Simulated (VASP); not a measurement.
**CdTe in VASP: a PBE single point**

Aim: gap, levels, forces and stress of CdTe in the rocksalt structure, strained and with displaced atoms at fixed geometry. Runs: PBE. The results are then set beside those of the unnamed code for the same cell. This is a trial cell built on a prototype, not taken from a measured structure, and it needn't be the compound's ground state.

The runs shown are made with VASP 6.6.1. PAW datasets, plane waves. Note: simulated data, non-magnetic, for a generated structure that need not be the stable one.

### Step 1. The structure to begin with

It is triclinic, P1 (No. 1); conventional cell a = 4.162 Å, b = 4.257 Å, c = 4.310 Å, α = 62.6°, β = 62.2°, γ = 62.4°, 28.45 Å³ an atom. Near Cd stand 6 Te at 2.94–3.21 Å; near Te stand 6 Cd at 2.94–3.21 Å.

As a file:

```xyz
2
Lattice="-0.0580 3.0784 3.0945 3.0729 -0.0809 3.1174 2.9287 2.9571 0.0633" Properties=species:S:1:pos:R:3 pbc="T T T"
Cd    2.8111    5.8766    3.2151
Te    2.9241    2.9274    3.3274
```

### Step 2. Single point with PBE

INCAR

```
ENCUT = 520.000000
SIGMA = 0.020000
EDIFF = 1.00e-07
GGA = PE
PREC = Accurate
IBRION = -1
ISIF = 2
ISMEAR = -1
NBANDS = 16
NELM = 120
NSW = 0
LASPH = .TRUE.
LCHARG = .FALSE.
LWAVE = .FALSE.
LREAL = .FALSE.
```

KPOINTS

```
KPOINTS created by Atomic Simulation Environment
0
Gamma
6 6 6
0 0 0
```

POSCAR

```
Cd Te
 1.0000000000000000
    -0.0580000000000000    3.0783999999999998    3.0945000000000000
     3.0729000000000002   -0.0809000000000000    3.1173999999999999
     2.9287000000000001    2.9571000000000001    0.0633000000000000
 Cd  Te
   1   1
Cartesian
  2.8111232500000001  5.8766107700000001  3.2151321600000000
  2.9241129800000003  2.9273864800000000  3.3274232500000003
```

The run uses the recommended PBE PAW datasets (18 valence electrons a neutral cell).

On the command line:

```
> mpirun -np 1 vasp_std
```

Printed to the terminal (iteration lines stand in OSZICAR):

```text
POSCAR found type information on POSCAR CdTe
 POSCAR found :  2 types and       2 ions
 LDA part: xc-table for (Slater+PW92), standard interpolation
 POSCAR, INCAR and KPOINTS ok, starting setup
 FFT: planning ... GRIDC
 FFT: planning ... GRID_SOFT
 FFT: planning ... GRID
 WAVECAR not read
 entering main loop
```

OSZICAR:

```text
N       E                     dE             d eps       ncg     rms          rms(c)
DAV:   1     0.100551141989E+03    0.10055E+03   -0.84219E+03  3584   0.100E+03
DAV:   2    -0.132611325532E+01   -0.10188E+03   -0.96519E+02  4424   0.240E+02
DAV:   3    -0.465620831830E+01   -0.33301E+01   -0.33246E+01  4288   0.448E+01
DAV:   4    -0.468013475016E+01   -0.23926E-01   -0.23925E-01  5096   0.347E+00
DAV:   5    -0.468038570404E+01   -0.25095E-03   -0.25095E-03  4496   0.267E-01    0.557E+00
DAV:   6    -0.441426152174E+01    0.26612E+00   -0.41489E-01  4240   0.744E+00    0.462E+00
DAV:   7    -0.439426882257E+01    0.19993E-01   -0.10787E-01  4384   0.224E+00    0.173E+00
DAV:   8    -0.439411281148E+01    0.15601E-03   -0.14253E-02  3936   0.140E+00    0.488E-01
DAV:   9    -0.439397266116E+01    0.14015E-03   -0.20531E-03  4560   0.532E-01    0.754E-02
DAV:  10    -0.439390542383E+01    0.67237E-04   -0.26572E-04  4176   0.177E-01    0.516E-02
DAV:  11    -0.439391373924E+01   -0.83154E-05   -0.38633E-05  4616   0.381E-02    0.196E-02
DAV:  12    -0.439391905319E+01   -0.53139E-05   -0.16141E-05  3768   0.265E-02    0.978E-03
DAV:  13    -0.439391700952E+01    0.20437E-05   -0.39123E-06  3976   0.137E-02    0.353E-03
DAV:  14    -0.439391697060E+01    0.38917E-07   -0.26390E-07  4720   0.336E-03
   1 F= -.43939170E+01 E0= -.43930025E+01  d E =-.182899E-02
```

OUTCAR, selected sections:

```text
k-points           NKPTS =    112   k-points in BZ     NKDIM =    112   number of bands    NBANDS=     16

   NELECT =      18.0000    total number of electrons

   dimension x,y,z NGX =    32 NGY =   36 NGZ =   32
   dimension x,y,z NGXF=    64 NGYF=   72 NGZF=   64

  energy-cutoff  :      520.00
  volume of cell :       56.89
      direct lattice vectors                 reciprocal lattice vectors
    -0.058000000  3.078400000  3.094500000    -0.162118011  0.157053006  0.163879522
     3.072900000 -0.080900000  3.117400000     0.157412768 -0.159357610  0.161478884
     2.928700000  2.957100000  0.063300000     0.173074558  0.170314158 -0.166184126

 k-points in reciprocal lattice and weights: KPOINTS created by Atomic Simulation Env
   0.00000000  0.00000000  0.00000000       0.005
   0.16666667  0.00000000 -0.00000000       0.009
   0.33333333  0.00000000 -0.00000000       0.009
   0.50000000  0.00000000 -0.00000000       0.005
   0.00000000  0.16666667  0.00000000       0.009
   0.16666667  0.16666667 -0.00000000       0.009
   0.33333333  0.16666667  0.00000000       0.009
   0.50000000  0.16666667 -0.00000000       0.009
[... 104 more k-points ...]

 E-fermi :   4.0500

 k-point     1 :       0.0000    0.0000    0.0000
  band No.  band energies     occupation
      1      -7.6386      2.00000
      2      -4.4112      2.00000
      3      -4.4018      2.00000
      4      -4.3661      2.00000
      5      -4.3623      2.00000
      6      -4.3452      2.00000
      7       3.2148      2.00000
      8       3.5249      2.00000
      9       3.8385      1.99995
     10       4.2467      0.00011
     11      10.5207      0.00000
     12      10.8020      0.00000
     13      11.3595      0.00000
     14      11.5394      0.00000
     15      11.9151      0.00000
     16      12.1052      0.00000

 k-point     2 :       0.1667    0.0000   -0.0000
  band No.  band energies     occupation
      1      -7.4338      2.00000
      2      -4.4470      2.00000
      3      -4.4281      2.00000
      4      -4.3725      2.00000
      5      -4.3437      2.00000
      6      -4.3302      2.00000
      7       1.4155      2.00000
      8       3.4791      2.00000
      9       3.8779      1.99963
     10       5.9789      0.00000
     11       9.5093      0.00000
     12      10.0397      0.00000
     13      10.2707      0.00000
     14      11.5072      0.00000
     15      11.6974      0.00000
     16      12.2783      0.00000

 k-point     3 :       0.3333    0.0000   -0.0000
  band No.  band energies     occupation
      1      -6.9389      2.00000
      2      -4.5168      2.00000
      3      -4.4845      2.00000
      4      -4.3950      2.00000
      5      -4.3072      2.00000
      6      -4.2916      2.00000
      7      -0.4753      2.00000
      8       3.7187      2.00000
      9       4.0126      1.73334
     10       6.8171      0.00000
     11       8.4823      0.00000
     12       8.9064      0.00000
     13       9.0183      0.00000
     14      12.2012      0.00000
     15      12.9958      0.00000
     16      13.8030      0.00000

 k-point     4 :       0.5000    0.0000   -0.0000
  band No.  band energies     occupation
      1      -6.6224      2.00000
      2      -4.5480      2.00000
      3      -4.5103      2.00000
      4      -4.4203      2.00000
      5      -4.2898      2.00000
      6      -4.2714      2.00000
      7      -1.2687      2.00000
      8       3.8660      1.99980
      9       4.1037      0.12759
     10       6.7529      0.00000
     11       7.9830      0.00000
     12       8.3689      0.00000
     13       8.8676      0.00000
     14      13.8581      0.00000
     15      14.2984      0.00000
     16      15.2811      0.00000

 k-point     5 :       0.0000    0.1667    0.0000
  band No.  band energies     occupation
      1      -7.4392      2.00000
      2      -4.4457      2.00000
      3      -4.4266      2.00000
      4      -4.3693      2.00000
      5      -4.3463      2.00000
      6      -4.3296      2.00000
      7       1.3290      2.00000
      8       3.5835      2.00000
      9       3.8816      1.99956
     10       5.9874      0.00000
     11       9.5297      0.00000
     12      10.0475      0.00000
     13      10.3669      0.00000
     14      11.4522      0.00000
     15      11.8376      0.00000
     16      12.2730      0.00000

 k-point     6 :       0.1667    0.1667   -0.0000
  band No.  band energies     occupation
      1      -7.3817      2.00000
      2      -4.4529      2.00000
      3      -4.3898      2.00000
      4      -4.3793      2.00000
      5      -4.3390      2.00000
      6      -4.3248      2.00000
      7       1.7956      2.00000
      8       2.7634      2.00000
      9       3.3986      2.00000
     10       6.3466      0.00000
     11       8.6663      0.00000
     12       9.6805      0.00000
     13      10.8627      0.00000
     14      11.2045      0.00000
     15      13.1337      0.00000
     16      13.6731      0.00000

 k-point     7 :       0.3333    0.1667    0.0000
  band No.  band energies     occupation
      1      -7.0301      2.00000
      2      -4.4460      2.00000
      3      -4.4166      2.00000
      4      -4.3889      2.00000
      5      -4.2939      2.00000
      6      -4.2855      2.00000
      7       0.2282      2.00000
      8       2.9193      2.00000
      9       3.2374      2.00000
     10       5.9782      0.00000
     11       8.5674      0.00000
     12       9.5388      0.00000
     13      10.5190      0.00000
     14      11.4954      0.00000
     15      13.7839      0.00000
     16      14.6378      0.00000

 k-point     8 :       0.5000    0.1667   -0.0000
  band No.  band energies     occupation
      1      -6.6884      2.00000
      2      -4.4836      2.00000
      3      -4.4187      2.00000
      4      -4.3725      2.00000
      5      -4.2673      2.00000
      6      -4.2267      2.00000
      7      -0.9392      2.00000
      8       2.5339      2.00000
      9       3.5042      2.00000
     10       6.2325      0.00000
     11       8.3511      0.00000
     12       9.4396      0.00000
     13      10.5448      0.00000
     14      11.8421      0.00000
     15      15.0572      0.00000
     16      15.5390      0.00000

 k-point     9 :      -0.3333    0.1667    0.0000
  band No.  band energies     occupation
      1      -6.7602      2.00000
      2      -4.5048      2.00000
      3      -4.4451      2.00000
      4      -4.3632      2.00000
      5      -4.2853      2.00000
      6      -4.2568      2.00000
      7      -0.6808      2.00000
      8       2.1195      2.00000
      9       4.0016      1.83659
     10       7.1186      0.00000
     11       8.2577      0.00000
     12       8.9010      0.00000
     13      10.5362      0.00000
     14      13.0833      0.00000
     15      13.4613      0.00000
     16      14.3175      0.00000

 k-point    10 :      -0.1667    0.1667    0.0000
  band No.  band energies     occupation
      1      -7.1584      2.00000
      2      -4.4762      2.00000
      3      -4.4559      2.00000
      4      -4.3685      2.00000
      5      -4.3180      2.00000
      6      -4.3104      2.00000
      7       0.4339      2.00000
      8       2.4984      2.00000
      9       4.2147      0.00053
     10       7.4754      0.00000
     11       8.5022      0.00000
     12       9.1867      0.00000
     13       9.8284      0.00000
     14      12.1115      0.00000
     15      12.9953      0.00000
     16      13.5965      0.00000

 k-point    11 :      -0.0000    0.3333   -0.0000
  band No.  band energies     occupation
      1      -6.9596      2.00000
      2      -4.5004      2.00000
      3      -4.4834      2.00000
      4      -4.3925      2.00000
      5      -4.3094      2.00000
      6      -4.2932      2.00000
      7      -0.5582      2.00000
      8       3.7823      2.00000
      9       4.0243      1.56696
     10       6.9140      0.00000
     11       8.6066      0.00000
     12       8.9222      0.00000
     13       9.1255      0.00000
     14      12.2623      0.00000
     15      13.0266      0.00000
     16      13.6985      0.00000

 k-point    12 :       0.1667    0.3333    0.0000
  band No.  band energies     occupation
      1      -7.0436      2.00000
      2      -4.4389      2.00000
      3      -4.4104      2.00000
      4      -4.3857      2.00000
      5      -4.2997      2.00000
      6      -4.2864      2.00000
      7       0.1564      2.00000
      8       2.9628      2.00000
      9       3.2409      2.00000
     10       6.0269      0.00000
     11       8.7154      0.00000
     12       9.5834      0.00000
     13      10.5862      0.00000
     14      11.5372      0.00000
     15      13.8205      0.00000
     16      14.5655      0.00000

[... the tables of k-points 13 to 112 left out ...]

  Total        0.3050367      0.4345250      0.5105703      0.3720983     -0.1097393     -0.1673402
  in kB        8.5900194     12.2364919     14.3779735     10.4785157     -3.0903255     -4.7124022
  external PRESSURE =      11.7348282 kB  Pullay stress =       0.0000000 kB

 POSITION                                       TOTAL-FORCE (eV/Angst)
 -----------------------------------------------------------------------------------
      2.81112      5.87661      3.21513         0.010333      0.107098      0.107195
      2.92411      2.92739      3.32742        -0.010333     -0.107098     -0.107195
 -----------------------------------------------------------------------------------
    total drift:                               -0.000032     -0.000012      0.000190

  FREE ENERGIE OF THE ION-ELECTRON SYSTEM (eV)
  ---------------------------------------------------
  free  energy   TOTEN  =        -4.3939169706 eV

  energy  without entropy=       -4.3920879761  energy(sigma->0) =       -4.39300247
```

Hardware: 1 MPI rank of Intel Xeon Platinum 8488C, shared host.

PBE: no gap; the band counted as the lowest empty one dips 1.49 eV below the top of the last filled one among the points of the k mesh. The pressure is 1.17 GPa, and the largest force is 0.152 eV/Å, on atom 1 (Cd).

### Step 3. Summary

| level | gap (eV) | pressure (GPa) | largest force (eV/Å) | unnamed code: gap (eV) | unnamed code: pressure (GPa) | unnamed code: force (eV/Å) |
| --- | --- | --- | --- | --- | --- | --- |
| PBE | -1.49* | 1.17 | 0.152 | -1.48 | 1.01 | 0.143 |

A negative gap is an overlap of bands. A star marks a gap among the mesh's points alone.

What this shows: No gap over 0.02 eV opens. Spin-orbit coupling is left out, though the cell holds Te (Z = 52); in an element this heavy it can shift bands and gaps by tenths of an eV. Forces up to 0.15 eV/Å (PBE) show atoms off their equilibrium places at that level. Each program uses its own PAW datasets and cutoff. VASP's cell holds 18 valence electrons and the unnamed code's 36.

Timing: the PBE single point behind this (2 atoms in its input) took 1.8 min of wall time on one MPI rank of Intel Xeon Platinum 8488C. The machine was shared with other jobs, which can slow a run.
